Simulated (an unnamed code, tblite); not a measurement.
## A script for CdHgS₂ (GFN2-xTB)

These are simulated results from tblite 0.8.0, not measurements. The cell was built from a prototype and was relaxed with r2SCAN in plane waves (unnamed code). It may be hypothetical. All runs are without spin polarisation.

The symmetry is R3m (No. 160, trigonal); conventional cell a = 4.179 Å, c = 20.408 Å, 25.72 Å³ an atom. Cd is surrounded by 4 S at 2.55 Å; Hg is surrounded by 4 S at 2.57 Å; S is surrounded by 3 Cd at 2.55 Å and 1 Hg at 2.57 Å; S is surrounded by 1 Cd at 2.55 Å and 3 Hg at 2.57 Å.

tblite solves periodic systems at the zone centre alone, so the script builds a cluster of 3×3×1 conventional cells (108 atoms), which folds in a coarse mesh of k points.

Input script:

```python
import json
from ase import Atoms
from ase.build import make_supercell
from ase.units import Bohr, GPa, Hartree
from tblite.interface import Calculator

atoms = Atoms(['Cd', 'Hg', 'S', 'S'],
              cell=[[2.089301, 1.206258, 6.802583], [-2.089301, 1.206258, 6.802583], [0.0, -2.412517, 6.802583]],
              scaled_positions=[[1.000651, 0.000651, 0.000651], [0.49969, 0.49969, 0.49969], [0.373924, 0.373924, 0.373924], [0.875736, 0.875736, 0.875736]],
              pbc=True)
cluster = make_supercell(atoms, [[0, 3, -3], [3, -3, 0], [-1, -1, -1]])
calc = Calculator('GFN2-xTB', cluster.numbers, cluster.positions / Bohr, lattice=cluster.cell[:] / Bohr, periodic=cluster.pbc)
calc.set('temperature', 0.02 / Hartree)
calc.set('max-iter', 150)
res = calc.singlepoint()
levels = res.get('orbital-energies') * Hartree
nv = round(res.get('orbital-occupations').sum() / 2)
cells = len(cluster) // len(atoms)
out = {'energy_per_cell': res.get('energy') * Hartree / cells, 'homo': levels[nv - 1], 'lumo': levels[nv],
       'stress': (-res.get('virial') * Hartree / cluster.get_volume() / GPa).tolist(), 'charges': res.get('charges')[:len(atoms)].tolist(), 'electrons': 2 * nv / cells}
json.dump(out, open('results.json', 'w'))
for key, value in out.items():
    print(key, value)
```

Command: `python run.py`.

Output:

```
------------------------------------------------------------
  cycle        total energy    energy error   density error
------------------------------------------------------------
      1     -205.4183511980  -2.0581519E+02   4.7008148E-01
      2     -216.8213141242  -1.1402963E+01   4.4823342E-01
      3     -216.9733471469  -1.5203302E-01   2.9350781E-01
      4     -217.0347454482  -6.1398301E-02   1.3208724E-01
      5     -216.8298845636   2.0486088E-01   1.0534492E-01
      6     -215.9964985350   8.3338603E-01   9.0534364E-02
      7     -216.7517331794  -7.5523464E-01   5.3593317E-02
      8     -216.6685402508   8.3192929E-02   4.7093534E-02
      9     -216.8859327839  -2.1739253E-01   3.1267759E-02
     10     -216.9426926307  -5.6759847E-02   2.3193232E-02
     11     -216.9733188746  -3.0626244E-02   1.9655349E-02
     12     -216.9383033317   3.5015543E-02   2.2238209E-02
     13     -216.9404741010  -2.1707694E-03   2.3003317E-02
     14     -216.9863401397  -4.5866039E-02   2.0006560E-02
     15     -216.9964524716  -1.0112332E-02   1.8682904E-02
     16     -216.8026067366   1.9384574E-01   3.3111666E-02
     17     -216.8515462607  -4.8939524E-02   2.9786701E-02
     18     -216.8737483004  -2.2202040E-02   2.8066731E-02
     19     -216.8735711581   1.7714228E-04   2.6787097E-02
     20     -216.8885501764  -1.4979018E-02   2.3634843E-02
     21     -216.9481057044  -5.9555528E-02   1.7427923E-02
     22     -216.9615120545  -1.3406350E-02   1.6503478E-02
     23     -216.9698580316  -8.3459772E-03   1.5861488E-02
     24     -217.0014593927  -3.1601361E-02   1.2568347E-02
     25     -217.0220664362  -2.0607044E-02   9.1764050E-03
     26     -217.0142395088   7.8269275E-03   1.0776385E-02
     27     -217.0288049540  -1.4565445E-02   5.6424050E-03
     28     -217.0376615862  -8.8566322E-03   2.6248074E-03
     29     -217.0326514778   5.0101085E-03   4.4885297E-03
     30     -217.0337903331  -1.1388554E-03   3.9510582E-03
     31     -217.0335013676   2.8896552E-04   3.9070966E-03
     32     -217.0360172050  -2.5158374E-03   2.8983050E-03
     33     -217.0372063880  -1.1891830E-03   2.2238719E-03
     34     -217.0373183441  -1.1195609E-04   2.1012081E-03
     35     -217.0375431480  -2.2480393E-04   1.8814307E-03
     36     -217.0377961188  -2.5297078E-04   1.6165712E-03
     37     -217.0378043887  -8.2699450E-06   1.6021490E-03
     38     -217.0375311844   2.7320435E-04   1.8387120E-03
     39     -217.0373910755   1.4010888E-04   1.9418156E-03
     40     -217.0378432745  -4.5219901E-04   1.5329538E-03
     41     -217.0381860624  -3.4278787E-04   1.1332506E-03
     42     -217.0382567579  -7.0695539E-05   1.0262191E-03
     43     -217.0383290042  -7.2246247E-05   9.1547502E-04
     44     -217.0383262513   2.7528542E-06   9.1932469E-04
     45     -217.0384103782  -8.4126922E-05   7.6699451E-04
     46     -217.0384996373  -8.9259108E-05   5.6382809E-04
     47     -217.0385334394  -3.3802058E-05   4.6978253E-04
     48     -217.0385790994  -4.5660013E-05   3.0230518E-04
     49     -217.0386040382  -2.4938741E-05   1.3621013E-04
     50     -217.0386097448  -5.7066407E-06   4.1866712E-05
     51     -217.0386099787  -2.3385235E-07   2.2548853E-05
     52     -217.0386100567  -7.8031292E-08   1.4537112E-05
------------------------------------------------------------

energy_per_cell -218.73782964609148
homo -9.402582649386005
lumo -9.402582625414711
stress [[5.128171140823449, -0.0002185284033549352, -5.736197280541513e-07], [-0.00021852840335484812, 5.127917015268989, 4.235586459105538e-07], [-5.736197280743171e-07, 4.235586459507197e-07, 2.807337168960167]]
charges [0.2778420792170615, 0.4316885817446917, -0.3622794560394263, -0.34732369811694674]
electrons 16.0
```

The cycle table is in hartree for the whole cluster, and the lines after it are in eV (the energy for one cell). The printed stress is in GPa and positive in compression, and the pressure is its mean diagonal.

GFN2-xTB gives no gap at the points read. On the same cell, plane-wave PBE (unnamed code, 8×8×8 k points and the special points) gives a gap of 0.18 eV and r2SCAN a gap of 0.51 eV; on shared hosts these took about 17 and 49 core-seconds on the 4-atom cell. Spin-orbit coupling, left out in all these runs, can cut or reorder the gap by tenths of an eV, up to about 1 eV with Pb or Bi.

The pressure on this cell is 4.4 GPa (positive in compression).

xTB was fitted mostly to molecules, and a small cluster samples few k points, so gaps, pressures and kinks along a curve can be far from a solid's.

Spin-orbit coupling is left out; in compounds of Pb, Bi, Tl or Hg it can lower a gap by up to about 1 eV, split its edges or invert the bands.
